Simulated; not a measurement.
Steps from a short run of molecular dynamics on a 2×2×1 supercell (16 atoms) of AlGaP2 (ordering on zincblende), relaxed with r2SCAN; forces from PBE, 2×2×2 mesh, Fermi-Dirac smearing of 0.190 eV, Langevin thermostat and barostat (NPT), set at 2200 K. Spin polarisation is off, nuclei are classical, and the run is far too short for thermal averages. The structure comes from a prototype and may be hypothetical.

Problem. At 6 fs the positions in Å are
```
cell (Å): 7.736 0.000 0.000; 0.000 7.736 0.000; 0.000 0.000 5.459
Al   0.059   0.040   0.005
P   -0.029   2.023   1.377
Ga   1.930   1.939   2.710
P    1.895  -0.077   4.136
Al  -0.056   3.810   0.001
P    0.035   5.842   1.347
Ga   1.939   5.790   2.749
P    1.932   3.905   4.050
Al   3.857  -0.006   0.035
P    3.849   1.969   1.375
Ga   5.805   1.913   2.699
P    5.909   0.012   4.080
Al   3.814   3.850  -0.122
P    3.792   5.843   1.339
Ga   5.824   5.791   2.771
P    5.822   3.776   4.126
```
What are the forces, and how far does the free energy (smearing included) lie above that of step 0, with the atoms on their sites?

Solution. 33.7 meV an atom; forces in eV/Å:
```
cell (Å), as above: 7.736 0.000 0.000; 0.000 7.736 0.000; 0.000 0.000 5.459
Al  -0.602   0.127   0.615
P    0.475  -1.164   0.012
Ga  -0.130  -0.278   0.426
P    0.981   0.992  -0.526
Al   0.893   1.325  -0.091
P   -0.474  -0.516  -0.016
Ga  -0.293   0.250  -0.512
P   -0.807  -0.809   0.287
Al   0.418   0.517  -0.582
P    0.071  -0.109  -0.516
Ga  -0.266  -0.087   0.131
P   -1.045  -0.112   0.446
Al   0.471   0.318   1.158
P    0.991  -0.928   0.212
Ga  -0.148  -0.173  -0.512
P   -0.534   0.647  -0.532
```

Problem. At 12 fs the positions in Å are
```
cell (Å): 7.735 0.000 0.000; 0.000 7.735 0.000; 0.000 0.000 5.458
Al   0.108   0.090   0.010
P   -0.062   2.102   1.395
Ga   1.921   1.940   2.695
P    1.869  -0.128   4.168
Al  -0.108   3.779   0.013
P    0.059   5.891   1.342
Ga   1.934   5.769   2.751
P    1.928   3.941   4.007
Al   3.861  -0.005   0.037
P    3.831   1.990   1.393
Ga   5.800   1.887   2.661
P    6.007  -0.001   4.052
Al   3.763   3.841  -0.244
P    3.699   5.884   1.306
Ga   5.853   5.763   2.822
P    5.849   3.718   4.162
```
What are the forces, and how far does the free energy (smearing included) lie above that of step 0, with the atoms on their sites?

Solution. 117.4 meV an atom; forces in eV/Å:
```
cell (Å), as above: 7.735 0.000 0.000; 0.000 7.735 0.000; 0.000 0.000 5.458
Al  -1.191   0.249   1.200
P    1.013  -2.139   0.232
Ga  -0.271  -0.392   0.700
P    1.841   1.424  -1.118
Al   1.819   2.514  -0.192
P   -0.901  -0.935  -0.039
Ga  -0.518   0.849  -0.842
P   -1.716  -1.675   0.378
Al   0.578   0.960  -0.817
P    0.115  -0.053  -1.103
Ga  -0.513  -0.097   0.520
P   -1.704   0.089   0.674
Al   1.230   0.365   2.317
P    1.842  -1.653   0.383
Ga  -0.278  -0.225  -1.027
P   -1.344   0.719  -1.268
```

Problem. At 21 fs the positions in Å are
```
cell (Å): 7.741 0.000 0.000; 0.000 7.741 0.000; 0.000 0.000 5.462
Al   0.151   0.158   0.045
P   -0.140   2.210   1.419
Ga   1.910   1.934   2.672
P    1.859  -0.188   4.173
Al  -0.117   3.807   0.024
P    0.094   5.944   1.333
Ga   1.933   5.735   2.761
P    1.923   3.966   3.967
Al   3.881   0.042   0.007
P    3.831   2.016   1.405
Ga   5.784   1.856   2.599
P    6.074  -0.014   4.020
Al   3.722   3.793  -0.389
P    3.591   5.912   1.323
Ga   5.879   5.734   2.885
P    5.876   3.672   4.231
```
What are the forces, and how far does the free energy (smearing included) lie above that of step 0, with the atoms on their sites?

Solution. 234.2 meV an atom; forces in eV/Å:
```
cell (Å), as above: 7.741 0.000 0.000; 0.000 7.741 0.000; 0.000 0.000 5.462
Al  -1.476   0.367   1.051
P    2.160  -2.897   0.343
Ga  -0.551  -0.533   0.784
P    1.988   1.950  -1.015
Al   2.406   3.293  -0.365
P   -1.337  -1.144   0.118
Ga  -0.987   1.652  -1.108
P   -2.770  -2.650   0.501
Al   0.456   0.250  -0.410
P   -0.238   0.046  -1.652
Ga  -0.826  -0.101   1.475
P   -1.719   0.421   1.011
Al   2.208   0.469   3.549
P    2.962  -1.302  -0.692
Ga  -0.352  -0.353  -1.390
P   -1.924   0.533  -2.199
```

Problem. At 27 fs the positions in Å are
```
cell (Å): 7.747 0.000 0.000; 0.000 7.747 0.000; 0.000 0.000 5.467
Al   0.173   0.199   0.099
P   -0.166   2.230   1.440
Ga   1.910   1.926   2.630
P    1.877  -0.203   4.157
Al  -0.071   3.872   0.037
P    0.110   5.972   1.314
Ga   1.935   5.733   2.773
P    1.884   3.939   3.962
Al   3.899   0.088  -0.028
P    3.845   2.015   1.390
Ga   5.764   1.840   2.563
P    6.101  -0.045   4.031
Al   3.724   3.759  -0.414
P    3.562   5.911   1.323
Ga   5.874   5.722   2.927
P    5.882   3.646   4.252
```
What are the forces, and how far does the free energy (smearing included) lie above that of step 0, with the atoms on their sites?

Solution. 239.7 meV an atom; forces in eV/Å:
```
cell (Å), as above: 7.747 0.000 0.000; 0.000 7.747 0.000; 0.000 0.000 5.467
Al  -1.162   0.272   0.301
P    2.481  -2.268  -0.300
Ga  -0.635  -0.621   1.009
P    1.474   2.311  -0.519
Al   1.727   2.576  -0.348
P   -1.413  -1.209   0.497
Ga  -1.045   1.383  -1.000
P   -2.165  -2.475   0.534
Al   0.389  -0.491  -0.201
P   -0.581   0.199  -1.723
Ga  -0.673  -0.321   2.119
P   -1.601   0.943   1.013
Al   1.812   0.680   3.306
P    3.205  -0.926  -1.085
Ga  -0.356  -0.544  -1.604
P   -1.457   0.493  -1.999
```

Problem. At 36 fs the positions in Å are
```
cell (Å): 7.760 0.000 0.000; 0.000 7.760 0.000; 0.000 0.000 5.476
Al   0.207   0.230   0.157
P   -0.160   2.232   1.450
Ga   1.910   1.905   2.544
P    1.901  -0.188   4.139
Al   0.045   3.976   0.060
P    0.103   6.015   1.282
Ga   1.932   5.757   2.789
P    1.801   3.845   3.987
Al   3.920   0.149  -0.117
P    3.830   1.981   1.340
Ga   5.742   1.814   2.528
P    6.118  -0.070   4.110
Al   3.750   3.753  -0.364
P    3.577   5.913   1.290
Ga   5.855   5.700   2.975
P    5.848   3.634   4.258
```
What are the forces, and how far does the free energy (smearing included) lie above that of step 0, with the atoms on their sites?

Solution. 199.1 meV an atom; forces in eV/Å:
```
cell (Å), as above: 7.760 0.000 0.000; 0.000 7.760 0.000; 0.000 0.000 5.476
Al  -0.892   0.353  -0.463
P    2.015  -1.361  -0.889
Ga  -0.794  -0.669   1.608
P    0.978   2.367  -0.337
Al  -0.236   1.151  -0.477
P   -1.189  -1.281   1.232
Ga  -0.730   0.226  -0.763
P   -0.143  -1.195  -0.058
Al   0.378  -1.300   0.052
P   -0.254   0.471  -1.390
Ga  -0.351  -0.371   2.449
P   -1.496   1.095   0.324
Al   0.274   1.066   2.415
P    2.696  -0.716  -0.763
Ga  -0.372  -0.271  -1.625
P    0.116   0.435  -1.316
```

Problem. At 42 fs the positions in Å are
```
cell (Å): 7.769 0.000 0.000; 0.000 7.769 0.000; 0.000 0.000 5.482
Al   0.234   0.255   0.183
P   -0.128   2.213   1.433
Ga   1.911   1.886   2.496
P    1.929  -0.142   4.122
Al   0.130   4.072   0.082
P    0.062   6.044   1.259
Ga   1.911   5.785   2.796
P    1.742   3.753   4.015
Al   3.905   0.152  -0.167
P    3.798   1.930   1.283
Ga   5.741   1.809   2.514
P    6.096  -0.085   4.184
Al   3.760   3.763  -0.316
P    3.626   5.913   1.265
Ga   5.845   5.672   2.991
P    5.816   3.651   4.276
```
What are the forces, and how far does the free energy (smearing included) lie above that of step 0, with the atoms on their sites?

Solution. 181.6 meV an atom; forces in eV/Å:
```
cell (Å), as above: 7.769 0.000 0.000; 0.000 7.769 0.000; 0.000 0.000 5.482
Al  -0.838   0.200  -1.011
P    1.288  -0.544  -0.988
Ga  -0.815  -0.665   1.926
P    0.384   1.961  -0.461
Al  -1.323  -0.029  -0.245
P   -0.831  -1.004   1.804
Ga  -0.373  -0.476  -0.792
P    1.127  -0.114  -0.730
Al   0.683  -1.592   0.169
P    0.398   0.802  -0.816
Ga  -0.324  -0.327   2.366
P   -1.203   0.982  -0.290
Al  -0.571   1.176   1.946
P    1.906  -0.794  -0.179
Ga  -0.427   0.213  -1.476
P    0.918   0.212  -1.223
```

Cost: the PBE dynamics run behind this (16 atoms in its input) took 87 s (wall time) on 4 threads of Arm Neoverse V1, with a peak memory of 1 GiB. Command: `dft run input.yaml --threads 4 --pin off --max-ram 3686MiB --backend cpu --events-out ev --progress --plain --runs-dir out`. The host was shared, and the program was a development build.
